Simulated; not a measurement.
# Kick test of a cell of YS

The cell was relaxed from a distorted copy of a database structure.

Theory: DFT PBE, scalar-relativistic, plane waves, PAW. Settings: cutoff 420 eV, Γ-centred mesh 18×18×18 on the computed 2-atom cell, Gaussian smearing of 0.10 eV; no spin polarisation.

The cell below (2 atoms, space group Fm-3m (No. 225)) is relaxed within its symmetry.

```
Y S
1.0
     0.00000    2.76478    2.76478
     2.76478    0.00000    2.76478
     2.76478    2.76478    0.00000
Y S
1 1
Direct
  0.50000 0.50000 0.50000
  0.00000 0.00000 0.00000
```

For the test a repeat of it with 4 atoms (edges 3.91, 3.91, 6.77 Å) was strained at random (σ = 1.5 % a component), the atoms were moved at random (σ = 0.05 Å), and all was relaxed again on a coarse 6×6×6 mesh (in the run’s order of axes) with 0.20 eV smearing, with no symmetry imposed.

An odd number of electrons in the primitive cell allows no gap without spin; a larger cell or a magnetic state could open one.

Problem. Is the structure stable against such a distortion?

Solution. It returns, within 1 meV/atom of the unmoved cell on that mesh and with the same symmetry when read at 0.1 Å (R-3m at 0.01 Å, so small strains and shifts remain). No instability shows in this cell; modes of other wave vectors, which need another repeat, aren't tested.

Wall times, where recorded: PBE single point (4 atoms), 5.9 s; PBE cell relaxation (2 runs, 2 to 4 atoms), 48 s to 2.9 min each. They ran on one thread of Arm Neoverse N1. Launch command: `dft run input.yaml --threads 1 --pin off --max-ram 2560MiB --backend cpu --events-out ev --progress --plain --runs-dir out`. This isn't a like-for-like benchmark. The hosts were shared, and the program was a development build.
